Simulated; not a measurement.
**YbSi₂Ni₂, a strained cell with displaced atoms**

```xyz
10
Lattice="-1.8361 5.7819 4.6845 3.7563 -0.0127 0.0501 1.8106 1.9166 -4.6818" Properties=species:S:1:pos:R:3 pbc="T T T"
Ni    1.7040    4.1221   -2.1775
Ni   -0.1048    5.7432    2.3143
Ni    3.7775    1.5767   -2.1685
Ni    1.7273    3.7372    2.3859
Si    1.7039    1.9857   -1.5503
Si    1.6480    5.5877   -0.7437
Si    1.7867    2.1289    1.1897
Si    1.7951    5.6147    1.3107
Yb    0.0851    0.0220    0.0135
Yb    0.1987    3.7513   -0.1613
```

Level: PBE, no spin polarisation; 420 eV; 3×5×4 (shifted by 0.5, 0, 0.5 steps) mesh; fermi-dirac occupations (width 0.1 eV); the program, fixed geometry.

(1) Is it stable against the elements?

(2) What does the stress say?

(3) Where is the largest force?

(4) Metal or insulator?

Origin: a strained cell with displaced atoms, so it need not be a known compound. Caveats: no spin polarisation, so a magnetic state may lie lower; the k mesh is coarse if the cell is a metal; atoms or cell far from equilibrium; f levels without a U or exact exchange are poorly placed.

Answers

(1) -0.18 eV an atom against the elements' usual phases (free molecules for gases, crystals otherwise, with no correction for O₂ or N₂), so it is bound against them; other compounds may still compete. Relaxing would lower it.

(2) The pressure is 30.1 GPa (compression positive), so with the atoms held at these fractions the cell would first expand; the forces are large, so a full relaxation may end otherwise. The principal stresses 20.8, 32.0, 37.6 GPa differ, so its shape would change too.

(3) The largest is on Si5: 7.51 eV/Å, components (6.37, 1.50, 3.69). It makes 172° with the line to a nearest neighbour, Ni3 at 1.85 Å, pointing away from it.

(4) It is a metal, with about 7.5 states/eV a cell as the mean within 0.25 eV of the Fermi level, mostly Ni d (29 %), Yb f (27 %) and Si p (21 %).

Time and hardware: the run behind this (10 atoms in its input) took 60 s (wall time) on 2 threads (processor not recorded). The program was a development build.
